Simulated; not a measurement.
Elastic constants of RbPbCl$_{3}$ at -0.8 GPa (stress–strain coefficients): input and output

Theory: DFT PBE, scalar-relativistic, plane waves, PAW.

Launched with:
```bash
dft run input.yaml --threads 1 --pin off --max-ram 1228MiB --backend cpu --events-out ev --progress --plain --runs-dir out
```

Input (bare energies are in eV):
```yaml
crystal:
  lattice:
    - [5.783, 0.0, 0.0]
    - [0.0, 5.783, 0.0]
    - [0.0, 0.0, 5.783]
  atoms:
    - { symbol: Rb, position: [0.0, 0.0, 0.0] }
    - { symbol: Pb, position: [0.5, 0.5, 0.5] }
    - { symbol: Cl, position: [0.5, 0.5, 0.0] }
    - { symbol: Cl, position: [0.5, 0.0, 0.5] }
    - { symbol: Cl, position: [0.0, 0.5, 0.5] }
basis:
  ecutwfc: 420
kpoints:
  mp_grid: { grid: [6, 6, 6] }
hamiltonian:
  xc: pbe
scf:
  occupations: { method: fixed }
output:
  forces: true
  stress: true
  eigenvalues: true
elastic:
  mode: relaxed_ion
  stencil: two_point
```

From the output:
```
--- Elastic constants: 2 strain directions × 2 members + reference (group order 48) ---
  dense FFT box of the reference and of every strained cell: 40×40×40
  strains applied: 11, 23; error gains: componentwise 1.00 (the most a stress slope's error grows in a printed constant), spectral 1.73 (1 for all six strains in a standard setting)
  C = ∂σ_k/∂η_j (tension-positive GPa; Voigt order 11 22 33 23 13 12):
        42.196      6.380      6.380     -0.000     -0.000     -0.000
         6.380     42.196      6.380     -0.000     -0.000     -0.000
         6.380      6.380     42.196     -0.000     -0.000     -0.000
         0.000     -0.000     -0.000      4.405      0.000      0.000
        -0.000     -0.000      0.000     -0.000      4.405     -0.000
         0.000     -0.000      0.000      0.000      0.000      4.405
  reference stress σ⁰ (GPa):      0.757      0.757      0.757     -0.000     -0.000      0.000
  C* (energy form; C + prestress term) asymmetry max|C*_kj − C*_jk| = 8.882e-16 GPa — a small one proves nothing (zero by symmetry where the batch's group is 432, −43m or m−3m); a large one is finite-difference/SCF noise where every solve ...
  moduli (Voigt/Reuss/Hill, GPa): K = 18.32/18.32/18.32   G = 9.81/6.31/8.06   E = 21.08   ν = 0.308
  mechanically stable: yes (min eigenvalue of sym C = 4.41 GPa)
  strain η (Voigt 11):  stress-route row diagonal C_11 = 42.20 GPa, energy-path curvature d²(F+E_count+ΔE)/dδ²/Ω₀ = 42.20 GPa
         δ    σ_11 (GPa) F (eV) n_scf n_hpsi n_pw
    -2.000e-3       0.6711      -18419.6190327       9   21458   3840   relax 0 steps, max|allowed force component| 3.98e-29 eV/Å
     2.000e-3       0.8399      -18419.6153813       6   18007   3840   relax 0 steps, max|allowed force component| 4.17e-29 eV/Å
  strain η (Voigt 23):  stress-route row diagonal C_44 = 4.41 GPa, energy-path curvature d²(F+E_count+ΔE)/dδ²/Ω₀ = 4.03 GPa
         δ    σ_23 (GPa) F (eV) n_scf n_hpsi n_pw
    -2.000e-3      -0.0088      -18419.6172988       8   26284   3840   relax 0 steps, max|allowed force component| 8.20e-29 eV/Å
     2.000e-3       0.0088      -18419.6172988       6   23238   3840   relax 0 steps, max|allowed force component| 8.18e-29 eV/Å
```

The cell is the ideal cubic perovskite prototype; whether it is the stable structure of this composition wasn't checked. Spin–orbit coupling is left out, which can shift energies with elements as heavy as these.

Symmetry holds off the tilts and polar distortions that many cubic perovskites undergo.

Time and hardware: the PBE elastic-constant run behind this (5 atoms in its input) took 2.1 min of wall time on one thread (processor not recorded). The program was a development build.
